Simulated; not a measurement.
# AgAu (Fm-3m): convergence with smearing width

Aim: find how far smearing width must go before the results for AgAu settle, at r2SCAN. This setting moves, with any that are tied to it; all else stays.

All numbers are computed with an electronic-structure code; they aren't measurements. Logs are shortened: lines on timing, memory, paths and dates and some standing lists are left out, and cuts for length are marked.

## 1. The structure

It takes space group Fm-3m (No. 225, cubic). The conventional cell has a = 5.168 Å, b = 5.168 Å, c = 5.168 Å, α = 90.00°, β = 90.00°, γ = 90.00°. Ag (site symmetry m-3m) is surrounded by 6 Au at 2.58 Å. Au (site symmetry m-3m) is surrounded by 6 Ag at 2.58 Å.

The cell was built by a generator and needn't be a form met in nature.

## 2. With smearing width 0.3 eV

input.yaml reads:

```yaml
crystal:
  lattice:
    - [0.0, 2.58377713, 2.58377713]
    - [2.58377713, 0.0, 2.58377713]
    - [2.58377713, 2.58377713, 0.0]
  atoms:
    - { symbol: Ag, position: [0.5, 0.5, 0.5] }
    - { symbol: Au, position: [0.0, 0.0, 0.0] }
hamiltonian:
  xc: r2scan
  pseudopotentials: { kind: paw_fr }
magnetization:
  noncollinear: true
  spin_orbit: true
kpoints:
  mp_grid: { grid: [8, 8, 8] }
scf:
  occupations: { method: gaussian, width: 0.3 }
output:
  forces: true
  stress: true
  eigenvalues: true
```

Potentials or basis: built-in PAW.

Started as:

```console
$ dft run input.yaml --threads 2 --pin off --max-ram 5632MiB --backend cpu --events-out ev --progress --plain --runs-dir out
```

Output:

```text
Warning: RAYON_NUM_THREADS=2 ignored (pool sized by the plan → 2); use --threads N
Engine: dft, aarch64-unknown-linux-gnu
Pseudopotentials: kind: paw_fr
Pseudopotential: Ag, paw_fr, valence charge 19, recommended cutoff 500 eV (meta_gga), Ag.paw#standard-fr
Pseudopotential: Au, paw_fr, valence charge 19, recommended cutoff 500 eV (meta_gga), Au.paw#standard-fr
Functional definition: r2SCAN
  parameter k0 = 0.174
  parameter k1 = 0.065
  parameter a1 = 4.9479
  exchange = r2scan_x(k0 = k0, k1 = k1, a1 = a1)
  correlation = r2scan_c
non-collinear run that drives no moment, with spin-orbit: no starting moment large enough to seed its density (crystal.atoms[].spin), no starting occupations that ask for one, no magnetisation constraint and no magnetic field, so the semilocal B_xc is pinned to zero
Crystal: 2 atoms, lattice volume = 34.498 Å³
Basis set: ecut = 500 eV, 893 PW (Γ), exchange–correlation on 108×108×108 points (64 copies of the dense FFT grid, shifted against one another)
Bands: 46, of which v1, the nominal top of the filled ones, is band 38 counted from 1 (37 counted from 0)
Symmetry: 48 space group operations + 48 with time reversal
Magnetic group: BNS 225.117 (UNI 1619), of the structure as read, at distance tolerance 3.3e-5 Å
k-points: 29 of 512
Projection manifold: j_resolved (fully-relativistic pseudo-atomic orbitals)
Non-local potential: Ag, projectors of the file, l = 0: 3, l = 1: 4, l = 2: 4, l = 3: 2
Non-local potential: Au, projectors of the file, l = 0: 3, l = 1: 4, l = 2: 4, l = 3: 2
PAW form: soft (Blöchl's): semilocal exchange-correlation on the pseudo side does not see the compensation charge
PAW frozen core: Ag, regenerated for the run's functional (the file was generated under x = pbe(κ = 0.804, μ = 0.2195149727645171), c = pbe(β = 0.06672455060314922))
PAW frozen core: Au, regenerated for the run's functional (the file was generated under x = pbe(κ = 0.804, μ = 0.2195149727645171), c = pbe(β = 0.06672455060314922))
PAW one-centre angular grid: Ag, 590 points (default); XC on 224 Gauss nodes
PAW one-centre angular grid: Au, 590 points (default); XC on 160 Gauss nodes
Initial density: superposition of atomic densities (chi_scale 0.1, normalization cell, long waves kept (reshape's long-wave potential 0.00 eV rms))
[... 9 lines left out ...]
SCF iter   6: F=—  HF=-20734.010313 eV  |F-HF|=—  |Δ(HF+E_count)|=   2.36e-4  Δρ=4.38e-4  dr2=4.92e-5  dr2_τ=7.98e-7  dr2_m=0.00e0 (ungated)  ethr=1.07e-6  |M|=0.00e0 ∫|m|=0.00e0 μB  |m|>n=0.0e0 m-floor=0.0e0 τ_xc=0.0e0  β_m=0.90  ⟨swp⟩=2.5  Hψ=1081  notcnv=0  defer=74
SCF iter   7: F=—  HF=-20734.010349 eV  |F-HF|=—  |Δ(HF+E_count)|=   3.62e-5  Δρ=9.92e-5  dr2=3.51e-6  dr2_τ=5.35e-8  dr2_m=0.00e0 (ungated)  ethr=1.29e-7  |M|=0.00e0 ∫|m|=0.00e0 μB  |m|>n=0.0e0 m-floor=0.0e0 τ_xc=0.0e0  β_m=0.95  ⟨swp⟩=2.0  Hψ=1041  notcnv=0  defer=74
SCF iter   8: F=-20734.010350 eV  HF=-20734.010350 eV  |F-HF|=7.26e-8  |Δ(HF+E_count)|=   9.51e-7  Δρ=1.76e-5  dr2=8.60e-8  dr2_τ=1.61e-9  dr2_m=0.00e0 (ungated)  ethr=2.63e-10  |M|=0.00e0 ∫|m|=0.00e0 μB  |m|>n=0.0e0 m-floor=0.0e0 τ_xc=0.0e0  ⟨swp⟩=9.3  Hψ=3436  notcnv=0
SCF 1 converged in 8 iterations: F = -20734.010350 eV  dr2 = 8.60e-8
SCF converged after 8 iterations
Magnetization: |M| = 0.0000 μB,  M = (+0.0000, +0.0000, +0.0000) μB
Absolute magnetization: 0.0000 μB (∫|m|)
  site 0: m = (+0.0000, +0.0000, +0.0000) μB, |m| = 0.0000 μB  (R = 1.07 Å)
  site 1: m = (+0.0000, +0.0000, +0.0000) μB, |m| = 0.0000 μB  (R = 1.07 Å)
Free energy (F): -20734.010350 eV
Harris-Foulkes:  -20734.010350 eV  (|F-HF|=7.26e-8)
Internal energy: -20733.982627 eV  (E = F + TS)
E sigma→0 (E₀):  -20733.996489 eV
Entropy (-TS):   -0.027722 eV (-13.861 meV/atom)
Fermi energy:    18.298259 eV
--- Per-component energies (eV) ---
  E_band       = -504.587760
  E_kinetic    = 1140.199110
  E_local      = -4136.236409  (includes V_loc(G=0)·N_el)
  E_nonlocal   = 140.964839
  E_hartree    = 1840.090908
  E_xc         = -399.449493
  E_vxc        = -573.996212  (∫ρ·V_xc dr)
  E_paw        = -13610.522160  (= ΣΔE_a)
  E_vpaw       = -795.877212  (= ΣTr[D̂ρ^β])
  E_aug_tail   = 0.000904  (compensation charges beyond the density's cutoff)
  E_vtau       = 40.177283  (kinetic-family band-sum trace: ∫τ·v_τ [+ j·A + Jᵃ·Aᵃ] dr)
  E_ewald      = -5708.326745
  E_core_change = -0.703581  (= ΣΔE_core)
  E_smearing   = -0.027722  (= −TS)
  E_closure    = 0.000000  (closes the sum)
  Σ components = -20734.010350   (vs F -20734.010350, Δ=0.00e0)
--- Forces (eV/Å), atoms counted from 1 ---
  atom   1  Ag     0.00000000    -0.00000000     0.00000000
  atom   2  Au     0.00000000    -0.00000000    -0.00000000
  max |Σ_I F_I| component: 1.04e-28 eV/Å
--- Stress (GPa, compression-positive) ---
       22.505121      -0.000000       0.000000
       -0.000000      22.505121      -0.000000
        0.000000       0.000000      22.505121
  P = ⅓ Tr σ = 22.5051 GPa (225.051 kbar)
--- Band table (eV; the first three rows and the last of 29) ---
  k-point 0: bands = ["-88.8497", "-88.8497", "-76.2009", "-76.2009", "-51.8776", "-51.8776", "-42.3094", "-42.3094", "-37.3175", "-37.3175", "-37.3175", "-37.3175", "-35.5631", "-35.5631", "-35.5631", "-35.5631", "9.7313", "9.7313", "11.1045", "11.1045", "11.1045", "11.1045", "11.7945", "11.7945", "11.7945", "11.7945", "12.2825", "12.2825", "15.7668", "15.7668", "15.7668", "15.7668", "16.5689", "16.5689", "17.6001", "17.6001", "17.6001", "17.6001", "26.6881", "26.6881", "28.9164", "28.9164", "29.0055", "29.0055", "29.0056", "29.0056"]
  k-point 1: bands = ["-88.8497", "-88.8497", "-76.2009", "-76.2009", "-51.8778", "-51.8778", "-42.3101", "-42.3101", "-37.3163", "-37.3163", "-37.3156", "-37.3156", "-35.5676", "-35.5676", "-35.5664", "-35.5664", "10.0631", "10.0631", "11.2526", "11.2526", "11.2564", "11.2564", "11.8779", "11.8779", "11.9391", "11.9391", "12.4072", "12.4072", "15.6102", "15.6102", "15.6394", "15.6394", "16.4253", "16.4253", "17.1717", "17.1717", "17.2457", "17.2457", "25.8127", "25.8127", "28.2003", "28.2003", "29.2704", "29.2704", "29.2849", "29.2849"]
  k-point 2: bands = ["-88.8496", "-88.8496", "-76.2008", "-76.2008", "-51.8782", "-51.8782", "-42.3116", "-42.3116", "-37.3133", "-37.3133", "-37.3108", "-37.3108", "-35.5785", "-35.5785", "-35.5743", "-35.5743", "10.9936", "10.9936", "11.6803", "11.6803", "11.6982", "11.6982", "12.1130", "12.1130", "12.3386", "12.3386", "12.8028", "12.8028", "15.2074", "15.2074", "15.2497", "15.2497", "16.0072", "16.0072", "16.1792", "16.1792", "16.3945", "16.3945", "22.6400", "22.6400", "28.6468", "28.6468", "29.8237", "29.8237", "30.1093", "30.1093"]
  k-point 28: bands = ["-88.8493", "-88.8493", "-76.2006", "-76.2006", "-51.8799", "-51.8799", "-42.3177", "-42.3177", "-37.3168", "-37.3168", "-37.3166", "-37.3166", "-35.5790", "-35.5790", "-35.5766", "-35.5766", "11.7746", "11.7746", "11.9745", "11.9745", "12.1909", "12.1909", "12.3301", "12.3301", "14.0217", "14.0217", "14.0590", "14.0590", "14.1724", "14.1724", "14.9064", "14.9064", "15.4566", "15.4566", "15.7012", "15.7012", "19.8633", "19.8633", "20.3223", "20.3223", "20.4817", "20.4817", "22.4030", "22.4030", "33.3381", "33.3381"]
```

Run time: 8 s. Hardware: 2 threads of Arm Neoverse V2, shared host; peak memory 0.55 GiB.

Results:

| Quantity | Value |
| --- | --- |
| Free energy | -20734.0103 eV |
| Pressure | 22.5 GPa |
| Band gap on the k mesh | none (metal or under the smearing width) |

## 3. With smearing width 0.2 eV

input.yaml, as its differences from that of step 2:

```diff
@@ -17,3 +17,3 @@
 scf:
-  occupations: { method: gaussian, width: 0.3 }
+  occupations: { method: gaussian, width: 0.2 }
 output:
```

Potentials or basis: built-in PAW.

Started as:

```console
$ dft run input.yaml --threads 2 --pin off --max-ram 5632MiB --backend cpu --events-out ev --progress --plain --runs-dir out
```

Run time: 8 s. Hardware: 2 threads of Arm Neoverse V2, shared host; peak memory 0.55 GiB.

What came out:

```
Free energy            : -20734.0017 eV
Pressure               : 22.5 GPa
Band gap on the k mesh : none (metal or under the smearing width)
```

## 4. With smearing width 0.15 eV

input.yaml, as its differences from that of step 3:

```diff
@@ -17,3 +17,3 @@
 scf:
-  occupations: { method: gaussian, width: 0.2 }
+  occupations: { method: gaussian, width: 0.15 }
 output:
```

Started as:

```console
$ dft run input.yaml --threads 2 --pin off --max-ram 5632MiB --backend cpu --events-out ev --progress --plain --runs-dir out
```

Wall time 7.8 s (2 threads of Arm Neoverse V2, shared host); peak memory 0.55 GiB.

What came out:

- Free energy: -20733.9978 eV
- Pressure: 22.5 GPa
- Band gap on the k mesh: none (metal or under the smearing width)

## 5. With smearing width 0.1 eV

input.yaml, as its differences from that of step 4:

```diff
@@ -17,3 +17,3 @@
 scf:
-  occupations: { method: gaussian, width: 0.15 }
+  occupations: { method: gaussian, width: 0.1 }
 output:
```

Started as:

```console
$ dft run input.yaml --threads 2 --pin off --max-ram 5632MiB --backend cpu --events-out ev --progress --plain --runs-dir out
```

It took 7.8 s on 2 threads of Arm Neoverse V2, shared host; peak memory 0.55 GiB.

Results:

- Free energy: -20733.9942 eV
- Pressure: 22.6 GPa
- Band gap on the k mesh: none (metal or under the smearing width)

## 6. With smearing width 0.05 eV

input.yaml, as its differences from that of step 5:

```diff
@@ -17,3 +17,3 @@
 scf:
-  occupations: { method: gaussian, width: 0.1 }
+  occupations: { method: gaussian, width: 0.05 }
 output:
```

Potentials or basis: built-in PAW.

Started as:

```console
$ dft run input.yaml --threads 2 --pin off --max-ram 5632MiB --backend cpu --events-out ev --progress --plain --runs-dir out
```

It took 7.9 s on 2 threads of Arm Neoverse V2, shared host; peak memory 0.55 GiB.

The run converged. Its results:

```yaml
Free_energy: -20733.9912 eV
Pressure: 22.7 GPa
Band_gap_on_the_k_mesh: none (metal or under the smearing width)
```

## 7. With smearing width 0.025 eV

input.yaml, as its differences from that of step 6:

```diff
@@ -17,3 +17,3 @@
 scf:
-  occupations: { method: gaussian, width: 0.05 }
+  occupations: { method: gaussian, width: 0.025 }
 output:
```

Started as:

```console
$ dft run input.yaml --threads 2 --pin off --max-ram 5632MiB --backend cpu --events-out ev --progress --plain --runs-dir out
```

Run time: 7.8 s. Hardware: 2 threads of Arm Neoverse V2, shared host; peak memory 0.55 GiB.

The run converged. Its results:

```yaml
Free_energy: -20733.9898 eV
Pressure: 22.7 GPa
Band_gap_on_the_k_mesh: none (metal or under the smearing width)
```

## 8. With smearing width 0.01 eV

input.yaml, as its differences from that of step 7:

```diff
@@ -17,3 +17,3 @@
 scf:
-  occupations: { method: gaussian, width: 0.025 }
+  occupations: { method: gaussian, width: 0.01 }
 output:
```

Started as:

```console
$ dft run input.yaml --threads 2 --pin off --max-ram 5632MiB --backend cpu --events-out ev --progress --plain --runs-dir out
```

Wall time 7.8 s (2 threads of Arm Neoverse V2, shared host); peak memory 0.55 GiB.

Results (log left out):

```yaml
Free_energy: -20733.9890 eV
Pressure: 22.7 GPa
Band_gap_on_the_k_mesh: none (metal or under the smearing width)
```

## 9. With smearing width 0.005 eV

input.yaml, as its differences from that of step 8:

```diff
@@ -17,3 +17,3 @@
 scf:
-  occupations: { method: gaussian, width: 0.01 }
+  occupations: { method: gaussian, width: 0.005 }
 output:
```

Potentials or basis: built-in PAW.

Started as:

```console
$ dft run input.yaml --threads 2 --pin off --max-ram 5632MiB --backend cpu --events-out ev --progress --plain --runs-dir out
```

It took 7.8 s on 2 threads of Arm Neoverse V2, shared host; peak memory 0.55 GiB.

The run converged. Its results:

```yaml
Free_energy: -20733.9887 eV
Pressure: 22.7 GPa
Band_gap_on_the_k_mesh: none (metal or under the smearing width)
```

## 10. Result

| smearing width | energy less the tightest run, at zero smearing (meV/atom) | pressure (GPa) | SCF cycles | CPU time (s) | peak memory (GiB) |
| --- | --- | --- | --- | --- | --- |
| 0.3 eV | -3.94 | 22.51 | 8 | 16 | 0.55 |
| 0.2 eV | -2.47 | 22.53 | 8 | 16 | 0.55 |
| 0.15 eV | -1.76 | 22.55 | 8 | 15 | 0.55 |
| 0.1 eV | -1.15 | 22.58 | 8 | 15 | 0.55 |
| 0.05 eV | -0.56 | 22.65 | 8 | 15 | 0.55 |
| 0.025 eV | -0.26 | 22.68 | 8 | 15 | 0.55 |
| 0.01 eV | -0.07 | 22.68 | 8 | 15 | 0.55 |
| 0.005 eV | 0.00 | 22.68 | 8 | 15 | 0.55 |

Against the tightest run, the energy stays within 1 meV/atom from 0.05 eV on; the pressure stays within 0.1 GPa from 0.1 eV on. Narrower smearing needs a denser k mesh, so at a fixed mesh the narrowest width isn't the most accurate. The tightest run that finished is the yardstick and may itself not be fully converged.

Caveats: so large a pressure means that the cell lies far from this level's equilibrium, or that cutoff or potentials fall short; the PAW data sets come from PBE, with cores solved anew for the run's functional, which leaves a small shift of forces and pressure.
